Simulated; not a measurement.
An input:

```yaml
crystal:
  lattice:
    - [1.5001509336, 0.8661125453, 7.2995784537]
    - [-1.5001509336, 0.8661125453, 7.2995784537]
    - [0.0, -1.7322250907, 7.2995784537]
  atoms:
    - { symbol: Li, position: [0.0, 1.0, 0.0] }
    - { symbol: Li, position: [0.2221244912, 0.2221244912, 0.2221244912] }
    - { symbol: Li, position: [0.7778755088, 0.7778755088, 0.7778755088] }
hamiltonian:
  xc: lda
  pseudopotentials:
    kind: paw
    paw:
      Li: "pseudopotentials/Li.paw"
basis:
  ecutwfc: 420
  fft_grid_basis: typed
kpoints:
  mp_grid: { grid: [16, 16, 16], shift: [0, 0, 0] }
magnetization:
  spin_polarized: false
scf:
  occupations: { method: fermi_dirac, width: 0.1 }
```

and its output:

```
Warning: the record states the generating functional pbe (its physics header spells it `PBE`), which answers neither for hamiltonian.xc's functional nor for the lda family's — results may be inconsistent (PPs are generated against a specific XC)
Engine: dft, aarch64-unknown-linux-gnu
Pseudopotentials: kind: paw
Pseudopotential: Li, paw, valence charge 3, recommended cutoff 420 eV (normal) 
Functional definition: SPW92
  exchange = slater_x
  correlation = pw_c
Crystal: 3 atoms, lattice volume = 56.906 Å³
Basis set: ecut = 420 eV, 1099 PW (Γ)
Bands: 9, of which v1, the nominal top of the filled ones, is band 5 counted from 1 (4 counted from 0)
Symmetry: 12 space group operations
Space group: R-3m (ITA 166), of the structure as read, at distance tolerance 3.8e-5 Å
k-points: 417 of 4096
Non-local potential: Li, projectors of the file, l = 0: 3, l = 1: 2, l = 2: 1
PAW form: soft (Blöchl's): semilocal exchange-correlation on the pseudo side does not see the compensation charge
PAW one-centre angular grid: Li, 110 points (default); XC on 64 Gauss nodes
Initial density: superposition of atomic densities (neutral atoms: chi_scale 0, normalization atom), corrected by the library's trained network
Initial wavefunctions: pseudopotential atomic-orbital guess
Functional: x = slater, c = lda
SCF iter   1: F=—  HF=-604.964403 eV  |F-HF|=—  |Δ(HF+E_count)|=         —  Δρ=4.62e-3  dr2=3.27e-3  ethr=1.77e-3  ⟨swp⟩=3.8  Hψ=21080  notcnv=0
SCF iter   2: F=—  HF=-604.953173 eV  |F-HF|=—  |Δ(HF+E_count)|=   1.12e-2  Δρ=2.06e-3  dr2=6.85e-4  ethr=3.64e-5  ⟨swp⟩=2.4  Hψ=8978  notcnv=0
SCF iter   3: F=—  HF=-604.951182 eV  |F-HF|=—  |Δ(HF+E_count)|=   1.99e-3  Δρ=1.49e-4  dr2=5.89e-6  ethr=7.61e-6  ⟨swp⟩=2.0  Hψ=5688  notcnv=0
SCF iter   4: F=—  HF=-604.951182 eV  |F-HF|=—  |Δ(HF+E_count)|=   3.16e-7  Δρ=6.15e-6  dr2=6.26e-8  ethr=6.54e-8  ⟨swp⟩=1.9  Hψ=4455  notcnv=0
SCF iter   5: F=—  HF=-604.951182 eV  |F-HF|=—  |Δ(HF+E_count)|=   1.00e-7  Δρ=9.59e-6  dr2=6.25e-7  ethr=6.96e-10  ⟨swp⟩=2.0  Hψ=4504  notcnv=0
SCF iter   6: F=-604.951182 eV  HF=-604.951182 eV  |F-HF|=2.73e-9  |Δ(HF+E_count)|=   9.65e-8  Δρ=7.82e-7  dr2=3.27e-9  ethr=6.96e-10  ⟨swp⟩=1.0  Hψ=9510  notcnv=0
SCF 1 converged in 6 iterations: F = -604.951182 eV  dr2 = 3.27e-9
SCF converged after 6 iterations
Free energy (F): -604.951182 eV
Harris-Foulkes:  -604.951182 eV  (|F-HF|=2.73e-9)
Internal energy: -604.905973 eV  (E = F + TS)
E sigma→0 (E₀):  -604.928578 eV
Entropy (-TS):   -0.045209 eV (-15.070 meV/atom)
Fermi energy:    1.111949 eV
--- Per-component energies (eV) ---
  E_band       = -266.936219
  E_kinetic    = 64.201534
  E_local      = -389.194850  (includes V_loc(G=0)·N_el)
  E_nonlocal   = -99.182004
  E_hartree    = 115.046752
  E_xc         = -29.835750
  E_vxc        = -38.879876  (∫ρ·V_xc dr)
  E_paw        = -55.419953  (= ΣΔE_a)
  E_vpaw       = -33.974429  (= ΣTr[D̂ρ^β])
  E_aug_tail   = 0.000014  (compensation charges beyond the density's cutoff)
  E_ewald      = -210.521716
  E_smearing   = -0.045209  (= −TS)
  E_closure    = 0.000000  (closes the sum)
  Σ components = -604.951182   (vs F -604.951182, Δ=0.00e0)
```

Time and hardware: the run behind this (3 atoms in its input) took 4.2 s (wall time) on 2 threads (processor not recorded). The program was a development build.
